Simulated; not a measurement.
The calculation used DFT PBE, scalar-relativistic, plane waves, PAW. All cells share a 420 eV cutoff and Γ-centred k meshes spaced at most about 0.3 Å⁻¹ (about 0.25 or finer for metals, 2π included). No spin polarisation in the final relaxations.

All energies are static (0 K, no zero-point motion). All come from trial cells, and lower structures may exist.

Question: Order these relaxed structures of H2RuCl by energy, lowest first, with the energy over the lowest of them.
1.

Space group Pmma (No. 51). a = 5.605 Å, b = 4.575 Å, c = 3.313 Å, α = 90.00°, β = 90.00°, γ = 90.00°
| atom | site | symmetry | x | y | z |
| --- | --- | --- | --- | --- | --- |
| H | 4i | .m. | 0.9202 | 0.0000 | 0.2695 |
| Ru | 2e | mm2 | 0.2500 | 0.0000 | 0.1696 |
| Cl | 2f | mm2 | 0.2500 | 0.5000 | 0.2916 |

2.

Space group P4/mmm (No. 123). a = 2.930 Å, b = 2.930 Å, c = 4.769 Å, α = 90.00°, β = 90.00°, γ = 90.00°
```
atom  site  symmetry       x       y       z
   H    2h       4mm  0.5000  0.5000  0.0981
  Ru    1a     4/mmm  0.0000  0.0000  0.0000
  Cl    1b     4/mmm  0.0000  0.0000  0.5000
```

3.

Space group P4/nmm:1 (No. 129). a = 3.539 Å, b = 3.539 Å, c = 11.509 Å, α = 90.00°, β = 90.00°, γ = 90.00°
```json
{"atom": "H", "site": "2c", "symmetry": "4mm", "x": "0.0000", "y": "0.5000", "z": "0.0763"}
{"atom": "H", "site": "2c", "symmetry": "4mm", "x": "0.0000", "y": "0.5000", "z": "0.5109"}
{"atom": "Ru", "site": "2a", "symmetry": "-4m2", "x": "0.0000", "y": "0.0000", "z": "0.0000"}
{"atom": "Cl", "site": "2c", "symmetry": "4mm", "x": "0.0000", "y": "0.5000", "z": "0.6235"}
```

4.

Space group Pmmm (No. 47). a = 3.033 Å, b = 3.507 Å, c = 4.093 Å, α = 90.00°, β = 90.00°, γ = 90.00°
```csv
atom,site,symmetry,x,y,z
H,2q,mm2,0.0000,0.0000,0.8810
Ru,1e,mmm,0.0000,0.5000,0.0000
Cl,1h,mmm,0.5000,0.5000,0.5000
```

Answer: 1 (0 meV/atom), 3 (199 meV/atom), 4 (230 meV/atom), 2 (325 meV/atom). Forms: 1 Pmma; 3 P4/nmm; 4 Pmmm; 2 P4/mmm. Counting Cl or H atoms around Ru (for each partner element, those within 1.25 times its shortest distance or 1.15 times the sum of covalent radii, where it is the nearest in units of that sum or under 1.3; a plus sign parts groups by distance over the sum of covalent radii): cell 1 has Ru 8; cell 3 has Ru 4; cell 4 has Ru 8; cell 2 has Ru 2+8. Cell 2 holds H–H pairs (shortest 0.94 Å) (bonds between like non-metal atoms; other contacts aren't counted). Even the lowest lies +0.11 eV/atom against the elements.

Weakly bound directions are ill-defined at this level, which has no dispersion term (P4/nmm), and this can change margins and order among such cells. In Pmmm, P4/mmm an odd number of electrons in the primitive cell allows no gap without spin; a larger cell or a magnetic state could open one. With hydrogen, zero-point motion can shift such differences by 10 meV/atom or more. Cells relaxed within their symmetry can be saddle points. Some types were kept out of the candidates beforehand, so the set may lack a known form.

Cost: 4 of the runs behind this (PBE cell relaxation; inputs of 4 to 8 atoms) needed 30 s to 2.3 min of wall time each, on one thread of Arm Neoverse V2. Launch command: `dft run input.yaml --threads 1 --pin off --max-ram 2560MiB --backend cpu --events-out ev --progress --plain --runs-dir out`. The hosts were shared with other jobs. The program was a development build.
